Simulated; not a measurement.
## What DFT gives for SrRuO$_{3}$

```
CELL_PARAMETERS angstrom
3.85744 0.00000 0.00000
0.00000 3.85744 0.00000
0.00000 0.00000 3.85744
ATOMIC_POSITIONS crystal
Sr 0.00000 0.00000 0.00000
Ru 0.50000 0.50000 0.50000
O 0.50000 0.50000 0.00000
O 0.00000 0.50000 0.50000
O 0.50000 0.00000 0.50000
```

The numbers come from plane-wave PAW DFT: PBE, no spin polarisation, 420 eV, 9×9×9 Γ-centred k points, fermi-dirac occupations (width 0.0695 eV). Nothing was relaxed.

**Question.** Give the Bader charges.

**Answer.** Bader charges in e: Sr +1.59, Ru +1.77, O -1.12. In the mean Ru gives up most and O takes most.

**Question.** Describe some of the short contacts.

**Answer.** Ru–O at 1.93 Å: least valence density 0.89 e/Å³ and ELF 0.21 there. Sr–O at 2.73 Å: least valence density 0.15 e/Å³ and ELF 0.06 there. These are pseudo-fields; inside the PAW spheres they differ from the all-electron ones.

**Question.** Metal or insulator?

**Answer.** It is a metal, with about 4.5 states/eV a cell as the mean within 0.25 eV of the Fermi level, mostly Ru d (57 %) and O p (38 %).

**Question.** What does the stress say?

**Answer.** The pressure is 15.4 GPa (compression positive), so with the atoms held at these fractions the cell would first expand.

**Question.** What is the formation energy?

**Answer.** -1.69 eV an atom against the elements' usual phases (free molecules for gases, crystals otherwise, with no correction for O₂ or N₂), so it is bound against them; other compounds may still compete. Relaxing would lower it.

Origin: a known structure type with other elements, at an estimated volume, so it need not be a known compound. Caveats: many states at the Fermi level without spin polarisation, so a magnetic state may lie lower; correlation that this level lacks may open a gap in such a compound; atoms or cell far from equilibrium.

The run behind this (5 atoms in its input) took 37 s (wall time) on one thread (processor not recorded). The program was a development build.
